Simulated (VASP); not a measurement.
# SrO in VASP: relaxation of the atoms with PBEsol

Aim: the relaxation of the atoms of SrO with PBEsol.

Program: VASP 6.6.1. These are calculated values, not measurements. Logs are shortened: lines on timing, memory, paths and dates and some standing lists are left out, and cuts for length are marked.

**1. The slab as given**

The cell holds a slab with vacuum, 16 atoms: a = 3.629 Å, b = 5.133 Å, c = 26.702 Å, α = 90.00°, β = 90.00°, γ = 90.00°.

The cell was built by a generator and needn't be a form met in nature.

**2. Relaxation of the atoms, PBEsol**

INCAR reads:

```
SYSTEM = SrO
ALGO = Fast
DIPOL = 0.5 0.5 0.500
EDIFF = 1E-6
EDIFFG = -0.01
ENCUT = 520
GGA = PS
IBRION = 2
IDIPOL = 3
ISIF = 2
ISMEAR = 0
KPAR = 4
LASPH = .True.
LCHARG = .False.
LDIPOL = .True.
LREAL = .False.
LWAVE = .False.
NELM = 120
NSW = 90
PREC = Accurate
SIGMA = 0.03
```

KPOINTS reads:

```
k-points
0
Gamma
  7 5 1
  0 0 0
```

POSCAR reads:

```
SrO
1.0
    3.6292397100      0.0000000000      0.0000000000
    0.0000000000      5.1325200000      0.0000000000
    0.0000000000      0.0000000000     26.7023366800
Sr O
8 8
Direct
    0.0000000000      0.0000000000      0.2621493400
    0.5000000000      0.5000000000      0.3301056000
    1.0000000000      0.0000000000      0.3980656100
    0.5000000000      0.5000000000      0.4660218700
    1.0000000000      0.0000000000      0.5339781300
    0.5000000000      0.5000000000      0.6019343900
    1.0000000000      0.0000000000      0.6698944000
    0.5000000000      0.5000000000      0.7378506600
    0.0000000000      0.5000000000      0.2621493400
    0.5000000000      0.0000000000      0.3301056000
    0.0000000000      0.5000000000      0.3980656100
    0.5000000000      0.0000000000      0.4660218700
    1.0000000000      0.5000000000      0.5339781300
    0.5000000000      0.0000000000      0.6019343900
    1.0000000000      0.5000000000      0.6698944000
    0.5000000000      0.0000000000      0.7378506600
```

Potentials or basis: VASP PAW PBE potentials, release 64 (Sr_sv, O).

Command:

```
> cat potpaw_PBE.64/Sr_sv/POTCAR potpaw_PBE.64/O/POTCAR > POTCAR
> mpirun -np 4 vasp_std > vasp.out
```

OUTCAR:

```text
SYSTEM = SrO
   EDIFF = 1E-6
   EDIFFG = -0.01
   ENCUT = 520
   GGA = PS
   IBRION = 2
   ISIF = 2
   ISMEAR = 0
   LASPH = .True.
   LREAL = .False.
   NELM = 120
   NSW = 90
   PREC = Accurate

 ion  position               nearest neighbor table
   1  0.000  0.000  0.262-  10 2.57  10 2.57   9 2.57   9 2.57   2 3.63   2 3.63   2 3.63   2 3.63
                             3 3.63
   2  0.500  0.500  0.330-   9 2.57   9 2.57  10 2.57  10 2.57  11 2.57  11 2.57   1 3.63   1 3.63
                             1 3.63   1 3.63   3 3.63   3 3.63   3 3.63   3 3.63   4 3.63
   3  0.000  0.000  0.398-  12 2.57  12 2.57  11 2.57  11 2.57  10 2.57  10 2.57   5 3.63   4 3.63
                             4 3.63   4 3.63   4 3.63   2 3.63   2 3.63   2 3.63   2 3.63   1 3.63
   4  0.500  0.500  0.466-  11 2.57  11 2.57  13 2.57  13 2.57  12 2.57  12 2.57   6 3.63   3 3.63
                             3 3.63   3 3.63   3 3.63   5 3.63   5 3.63   5 3.63   5 3.63   2 3.63
   5  0.000  0.000  0.534-  14 2.57  14 2.57  12 2.57  12 2.57  13 2.57  13 2.57   3 3.63   6 3.63
                             6 3.63   6 3.63   6 3.63   4 3.63   4 3.63   4 3.63   4 3.63   7 3.63
   6  0.500  0.500  0.602-  13 2.57  13 2.57  14 2.57  14 2.57  15 2.57  15 2.57   4 3.63   5 3.63
                             5 3.63   5 3.63   5 3.63   7 3.63   7 3.63   7 3.63   7 3.63   8 3.63
   7  0.000  0.000  0.670-  16 2.57  16 2.57  15 2.57  15 2.57  14 2.57  14 2.57   8 3.63   8 3.63
                             8 3.63   8 3.63   6 3.63   6 3.63   6 3.63   6 3.63   5 3.63
   8  0.500  0.500  0.738-  15 2.57  15 2.57  16 2.57  16 2.57   7 3.63   7 3.63   7 3.63   7 3.63
                             6 3.63
   9  0.000  0.500  0.262-   2 2.57   2 2.57   1 2.57   1 2.57
  10  0.500  0.000  0.330-   1 2.57   1 2.57   2 2.57   2 2.57   3 2.57   3 2.57
  11  0.000  0.500  0.398-   4 2.57   4 2.57   3 2.57   3 2.57   2 2.57   2 2.57
  12  0.500  0.000  0.466-   3 2.57   3 2.57   5 2.57   5 2.57   4 2.57   4 2.57
  13  0.000  0.500  0.534-   6 2.57   6 2.57   4 2.57   4 2.57   5 2.57   5 2.57
  14  0.500  0.000  0.602-   5 2.57   5 2.57   6 2.57   6 2.57   7 2.57   7 2.57
  15  0.000  0.500  0.670-   8 2.57   8 2.57   7 2.57   7 2.57   6 2.57   6 2.57
  16  0.500  0.000  0.738-   7 2.57   7 2.57   8 2.57   8 2.57

  LATTYP: Found a simple orthorhombic cell.
 ALAT       =     3.6292397100
 B/A-ratio  =     1.4142135571
 C/A-ratio  =     7.3575566272

  Lattice vectors:

 A1 = (   3.6292397100,   0.0000000000,   0.0000000000)
 A2 = (   0.0000000000,   5.1325200000,   0.0000000000)
 A3 = (   0.0000000000,   0.0000000000,  26.7023366800)

Analysis of symmetry for initial positions (statically):
=====================================================================
 Subroutine PRICEL returns:
 Original cell was already a primitive cell.

 Routine SETGRP: Setting up the symmetry group for a
 simple orthorhombic supercell.

 Subroutine GETGRP returns: Found  8 space group operations
 (whereof  4 operations were pure point group operations)
 out of a pool of  8 trial point group operations.

The static configuration has the point symmetry C_2v.
 The point group associated with its full space group is D_2h.

Analysis of symmetry for dynamics (positions and initial velocities):
=====================================================================
 Subroutine PRICEL returns:
 Original cell was already a primitive cell.

 Routine SETGRP: Setting up the symmetry group for a
 simple orthorhombic supercell.

 Subroutine GETGRP returns: Found  8 space group operations
 (whereof  4 operations were pure point group operations)
 out of a pool of  8 trial point group operations.

The dynamic configuration has the point symmetry C_2v.
 The point group associated with its full space group is D_2h.

 Subroutine INISYM returns: Found  8 space group operations
 (whereof  4 operations are pure point group operations),
 and found     1 'primitive' translations

----------------------------------------------------------------------------------------

                                     Primitive cell

  volume of cell :     497.3883

  direct lattice vectors                    reciprocal lattice vectors
     3.629239710  0.000000000  0.000000000     0.275539804  0.000000000  0.000000000
     0.000000000  5.132520000  0.000000000     0.000000000  0.194836065  0.000000000
     0.000000000  0.000000000 26.702336680     0.000000000  0.000000000  0.037449906

  length of vectors
     3.629239710  5.132520000 26.702336680     0.275539804  0.194836065  0.037449906

  position of ions in fractional coordinates (direct lattice)
     0.000000000  0.000000000  0.262149340
     0.500000000  0.500000000  0.330105600
     0.000000000  0.000000000  0.398065610
     0.500000000  0.500000000  0.466021870
     0.000000000  0.000000000  0.533978130
     0.500000000  0.500000000  0.601934390
[... 8 lines left out ...]
     0.000000000  0.500000000  0.669894400
     0.500000000  0.000000000  0.737850660

  ion indices of the primitive-cell ions
   primitive index   ion index
                 1           1
                 2           2
                 3           3
                 4           4
                 5           5
                 6           6
[... 8 lines left out ...]
                15          15
                16          16

----------------------------------------------------------------------------------------

 KPOINTS: k-points

Automatic generation of k-mesh.
 Grid dimensions read from file:
 generate k-points for:    7    5    1

 Generating k-lattice:

  Cartesian coordinates                     Fractional coordinates (reciprocal lattice)
     0.039362829  0.000000000  0.000000000     0.142857143  0.000000000  0.000000000
     0.000000000  0.038967213  0.000000000     0.000000000  0.200000000  0.000000000
     0.000000000  0.000000000  0.037449906     0.000000000  0.000000000  1.000000000

  Length of vectors
     0.039362829  0.038967213  0.037449906

  Shift w.r.t. Gamma in fractional coordinates (k-lattice)
     0.000000000  0.000000000  0.000000000

 Subroutine IBZKPT returns following result:
 ===========================================

 Found     12 irreducible k-points:

 Following reciprocal coordinates:
            Coordinates               Weight
  0.000000  0.000000  0.000000      1.000000
  0.142857  0.000000  0.000000      2.000000
  0.285714  0.000000  0.000000      2.000000
  0.428571  0.000000  0.000000      2.000000
  0.000000  0.200000  0.000000      2.000000
  0.142857  0.200000  0.000000      4.000000
  0.285714  0.200000  0.000000      4.000000
  0.428571  0.200000  0.000000      4.000000
  0.000000  0.400000  0.000000      2.000000
  0.142857  0.400000  0.000000      4.000000
  0.285714  0.400000  0.000000      4.000000
  0.428571  0.400000  0.000000      4.000000
   k-points           NKPTS =     12   k-points in BZ     NKDIM =     12   number of bands    NBANDS=     76
   number of dos      NEDOS =    301   number of ions     NIONS =     16
   total plane-waves  NPLWV = 224000
   dimension x,y,z NGX =    28 NGY =   40 NGZ =  200
   dimension x,y,z NGXF=    56 NGYF=   80 NGZF=  400
   ions per type =               8   8
   NGX,Y,Z   is equivalent  to a cutoff of  12.83, 12.96, 12.45 a.u.
   NGXF,Y,Z  is equivalent  to a cutoff of  25.65, 25.91, 24.90 a.u.
 SYSTEM =  SrO
   PREC   = accura    normal or accurate (medium, high low for compatibility)
   ISTART =      0    job   : 0-new  1-cont  2-samecut
   ICHARG =      2    charge: 1-file 2-atom 10-const
   ISPIN  =      1    spin polarized calculation?
   LNONCOLLINEAR =      F non collinear calculations
   LSORBIT =      F    spin-orbit coupling
   LASPH  =      T    aspherical Exc in radial PAW
   ENCUT  =  520.0 eV  38.22 Ry    6.18 a.u.   6.75  9.54 49.65*2*pi/ulx,y,z
   NELM   =    120;   NELMIN=  2; NELMDL= -5     # of ELM steps
   EDIFF  = 0.1E-05   stopping-criterion for ELM
   LREAL  =      F    real-space projection
   EDIFFG = -.1E-01   stopping-criterion for IOM
   NSW    =     90    number of steps for IOM
   IBRION =      2    ionic relax: 0-MD 1-quasi-New 2-CG
   NFREE  =      1    steps in history (QN), initial steepest desc. (CG)
   ISIF   =      2    stress and relaxation
   ISYM   =      2    0-nonsym 1-usesym 2-fastsym
   POTIM  = 0.5000    time-step for ionic-motion
   TEBEG  =    0.0;   TEEND  =   0.0 temperature during run
   PSTRESS=    0.0 pullay stress
   NELECT =     128.0000    total number of electrons
   NUPDOWN=      -1.0000    fix difference up-down
   EMIN   =  10.00;   EMAX   =-10.00  energy-range for DOS
   EFERMI =   0.00;   METHOD = LEGACY
   ISMEAR =     0;   SIGMA  =   0.03  broadening in eV -4-tet -1-fermi 0-gaus
   EFERMI_NEDOS =   21; number of points for ismear=-14 and -15
   IALGO  =     68    algorithm
   IMIX   =      4    mixing-type and parameters
     AMIX     =   0.40;   BMIX     =  1.00
     AMIX_MAG =   1.60;   BMIX_MAG =  1.00
  volume/ion in A,a.u.               =      31.09       209.78
  Fermi-wavevector in a.u.,A,eV,Ry     =   1.041309  1.967789 14.753130  1.084324
  Thomas-Fermi vector in A             =   2.175924
   LORBIT       =      0    0 simple, 1 ext, 2 COOP (PROOUT), +10 PAW based schemes
   GGA     = PS    functional components
   LHFCALC =     F    Hartree Fock is set to
   AEXX    =    0.0000 exact exchange contribution
   IVDW    =     0    specifies the selected vdW correction
   LEPSILON=     F    determine dielectric tensor
   LRPA    =     F    only Hartree local field effects (RPA)
 conjugate gradient relaxation of ions
 non-spin polarized calculation
 RMM-DIIS sequential band-by-band and
 Gauss-broadening in eV      SIGMA  =   0.03
  energy-cutoff  :      520.00
  volume of cell :      497.39
 maximum number of plane-waves:     13449
 NGX is ok and might be reduce to    28
   NGX = 13   NGY = 19   NGZ = 99

--------------------------------------- Ionic step        1  -------------------------------------------

 number of electron     128.0000028 magnetization

 Free energy of the ion-electron system (eV)
  ---------------------------------------------------
  ext. energy  EPLUGINS =         0.00000000
  ---------------------------------------------------
  free energy    TOTEN  =       -97.77760724 eV

  energy without entropy =      -97.77760724  energy(sigma->0) =      -97.77760724

 E-fermi :   0.0652     XC(G=0):  -6.1791

 val. band max:       -0.1358551704   @ k =   0.0000   0.0000   0.0000
 cond. band min:       1.6434861538   @ k =   0.0000   0.0000   0.0000
 fundamental gap:      1.7793413242
 Fermi energy:         0.0651658907

 k-point     1 :       0.0000    0.0000    0.0000
  band No.  band energies     occupation
      1     -34.4870      2.00000
      2     -34.4870      2.00000
      3     -33.3807      2.00000
      4     -33.3540      2.00000
      5     -33.2406      2.00000
      6     -33.1733      2.00000
[... 1080 lines left out ...]
  FREE ENERGIE OF THE ION-ELECTRON SYSTEM (eV)
  ---------------------------------------------------
  free  energy   TOTEN  =       -98.1660823300 eV

  energy  without entropy=      -98.1660823300  energy(sigma->0) =      -98.16608233

 dipolmoment           0.000000      0.000000     -0.000000 electrons x Angstroem

[... ionic steps 4 to 16 ...]

--------------------------------------- Ionic step       17  -------------------------------------------

 number of electron     128.0000045 magnetization

------------------------ aborting loop because EDIFF is reached ----------------------------------------
[... 95 lines left out ...]
--------------------------------------- Ionic step       19  -------------------------------------------

 number of electron     128.0000042 magnetization

 dipolmoment           0.000000      0.000000      0.000000 electrons x Angstroem

 Free energy of the ion-electron system (eV)
  ---------------------------------------------------
  ext. energy  EPLUGINS =         0.00000000
  ---------------------------------------------------
  free energy    TOTEN  =       -98.22758573 eV

  energy without entropy =      -98.22758573  energy(sigma->0) =      -98.22758573

 E-fermi :  -0.1540     XC(G=0):  -6.1052

 val. band max:       -0.3531347215   @ k =   0.0000   0.0000   0.0000
 cond. band min:       1.6048930041   @ k =   0.0000   0.0000   0.0000
 fundamental gap:      1.9580277256
 Fermi energy:        -0.1540159651

 k-point     1 :       0.0000    0.0000    0.0000
  band No.  band energies     occupation
      1     -34.0488      2.00000
      2     -34.0488      2.00000
      3     -33.2600      2.00000
      4     -33.2503      2.00000
      5     -32.9711      2.00000
      6     -32.8895      2.00000
[... 937 lines left out ...]
     75       5.3244      0.00000
     76       5.5421      0.00000

------------------------ aborting loop because EDIFF is reached ----------------------------------------

 vacuum level on the upper side and lower side of the slab       (xc-potential included)        -0.007        -0.007

  FORCE on cell =-STRESS in cart. coord.  units (eV):
  Direction    XX          YY          ZZ          XY          YZ          ZX
  --------------------------------------------------------------------------------------
  -------------------------------------------------------------------------------------
  Total        4.4567890     -7.5893067     -0.2879913      0.0000000      0.0000000      0.0000000
  in kB       14.3561202    -24.4465239     -0.9276717      0.0000000      0.0000000      0.0000000
  external PRESSURE =      -3.6726918 kB  Pullay stress =       0.0000000 kB
[... 31 lines left out ...]
  FREE ENERGIE OF THE ION-ELECTRON SYSTEM (eV)
  ---------------------------------------------------
  free  energy   TOTEN  =       -98.2275857335 eV

  energy  without entropy=      -98.2275857335  energy(sigma->0) =      -98.22758573

 reached required accuracy - stopping structural energy minimisation

 vacuum level on the upper side and lower side of the slab         2.853         2.853
```

Wall time 34 min (4 MPI ranks of Intel Xeon 6975P-C (Granite Rapids), shared host); peak memory 0.74 GiB.

Results:

```yaml
Free_energy: -98.2276 eV
Energy_gained_by_relaxing: 28.1 meV/atom
Ionic_steps: 19
Largest_force_after_relaxing: 0.007 eV/Å
Band_gap_on_the_k_mesh: 1.96 eV, direct
```

Forces on the atoms (eV/Å):
```
Sr   0.000  0.000 -0.003
Sr   0.000  0.000  0.007
Sr   0.000  0.000  0.007
Sr   0.000  0.000 -0.006
Sr   0.000  0.000  0.006
Sr   0.000  0.000 -0.007
Sr   0.000  0.000 -0.007
Sr   0.000  0.000  0.003
O    0.000  0.000  0.006
O    0.000  0.000  0.002
O    0.000  0.000 -0.002
O    0.000  0.000 -0.007
O    0.000  0.000  0.007
O    0.000  0.000  0.002
O    0.000  0.000 -0.002
O    0.000  0.000 -0.006
```

Step by step:
```tsv
step	energy change (eV)	largest force (eV/Å)	pressure (GPa)
1	0.0000	0.9312	-1.43
2	-0.2138	0.6716	-1.24
3	-0.3885	0.4925	-0.58
4	-0.4247	0.1838	-0.41
5	-0.4251	0.2195	-0.39
6	-0.4385	0.1036	-0.44
7	-0.4439	0.1442	-0.50
8	-0.4475	0.0616	-0.49
9	-0.4483	0.0633	-0.48
10	-0.4490	0.0351	-0.45
11	-0.4491	0.0206	-0.45
12	-0.4493	0.0218	-0.44
13	-0.4494	0.0248	-0.43
14	-0.4495	0.0239	-0.42
15	-0.4496	0.0223	-0.40
16	-0.4497	0.0215	-0.40
17	-0.4499	0.0156	-0.38
18	-0.4499	0.0192	-0.37
19	-0.4500	0.0074	-0.37
```

Final structure:
```
Sr O
1.0
     3.62924    0.00000    0.00000
     0.00000    5.13252    0.00000
     0.00000    0.00000   26.70234
Sr O
8 8
Direct
  0.00000 0.00000 0.26504
  0.50000 0.50000 0.32766
  0.00000 0.00000 0.39843
  0.50000 0.50000 0.46578
  0.00000 0.00000 0.53422
  0.50000 0.50000 0.60157
  0.00000 0.00000 0.67234
  0.50000 0.50000 0.73496
  0.00000 0.50000 0.26939
  0.50000 0.00000 0.32447
  0.00000 0.50000 0.40095
  0.50000 0.00000 0.46365
  0.00000 0.50000 0.53635
  0.50000 0.00000 0.59905
  0.00000 0.50000 0.67553
  0.50000 0.00000 0.73061
```

Caveat: the PAW data sets were made with another functional, which shifts forces and pressure a little.
